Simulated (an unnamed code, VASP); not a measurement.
# Two plane-wave programs on B

```
B
1.0
     3.57895    0.00000    0.00000
    -1.78947    3.09946    0.00000
     0.00000    0.00000    2.19405
B
3
Direct
  0.00000 0.00000 0.00000
  0.33333 0.66667 0.50000
  0.66667 0.33333 0.50000
```

Alike in both runs: task relaxation of cell and atoms; functional r2SCAN; k mesh 6 × 6 × 8; occupations gaussian, width 0.1 eV; no spin polarisation.

|  | VASP | unnamed code |
| --- | --- | --- |
| version | VASP 6.6.1 | unnamed code |
| potentials or method | VASP PAW PBE potentials, release 64 (B) | scalar-relativistic, plane waves, PAW |
| plane-wave cutoff (eV) | 600 | 500 |
| valence electrons in the cell | 9 | 9 |

The unnamed code gave:

- gap on the k mesh at the Fermi level, each at its own relaxed structure (eV): none
- relaxed volume (Å³/atom): 6.11
- relaxed cell length with the largest relative difference (Å): 1.908
- energy change over the relaxation (meV/atom): -331

What did VASP give for the same quantities?

gap on the k mesh at the Fermi level, each at its own relaxed structure (eV): none; relaxed volume (Å³/atom): 6.03; relaxed cell length with the largest relative difference (Å): 1.983; energy change over the relaxation (meV/atom): -322.

A gap of «none» marks a metal or a gap that the smearing closes.

Caveats: the volume moved by over 15 % (VASP); the PAW data sets were made with another functional, which shifts forces and pressure a little (VASP).
